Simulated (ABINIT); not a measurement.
**TaS2: single point with PBE**

TaS2:

```xyz
3
Lattice="3.0482 0.0000 0.0000 0.0000 3.0482 0.0000 0.0000 0.0000 7.3359" Properties=species:S:1:pos:R:3 pbc="T T T"
Ta    0.0000    0.0000    0.0000
S     1.5241    1.5241    1.4847
S     1.5241    1.5241    5.8512
```

The cell was built by a generator and needn't be a form met in nature.

- Program: ABINIT 10.8.3 (patched build)
- Task: single point
- Functional: PBE
- Potentials or basis: JTH PAW PBE v2.0
- Cutoff: 544 eV
- k mesh: 9 × 9 × 4
- Occupations: fermi-dirac, width 0.05 eV
- Spin: no spin polarisation
- Fine-grid cutoff: 1088.46 eV

| Property | Result |
| --- | --- |
| Pressure | -0.1 GPa |
| Largest force | 0.016 eV/Å |
| Band gap on the k mesh | none (metal or under the smearing width) |
| Valence electrons inside the program's atomic spheres | Ta 10.50; S 3.57 |

Forces on the atoms (eV/Å):
```
Ta   0.000  0.000  0.000
S    0.000  0.000 -0.016
S    0.000  0.000  0.016
```

Stress tensor (GPa, compression positive):
```
-0.04  0.00  0.00
 0.00 -0.04  0.00
 0.00  0.00 -0.35
```

Levels at points of the mesh, in eV from the Fermi level:
```tsv
k point	band 11	band 12	band 13	band 14	band 15	band 16
(0.00, 0.00, 0.00)	-1.32	-0.40	-0.40	0.75	3.05	4.83
(0.00, 0.00, 0.50)	-1.75	-0.39	-0.39	1.06	3.05	5.24
```

Run time: 79 s on 1 thread of Intel(R) Xeon(R) Platinum 8375C CPU @ 2.90GHz (Ice Lake), with other jobs on the host, peak memory 0.16 GiB.

Caveat: this functional lacks dispersion, which binds the layers, so the pressure and a relaxed spacing across them are unreliable. Spin-orbit coupling is left out, which matters for the levels of Ta.
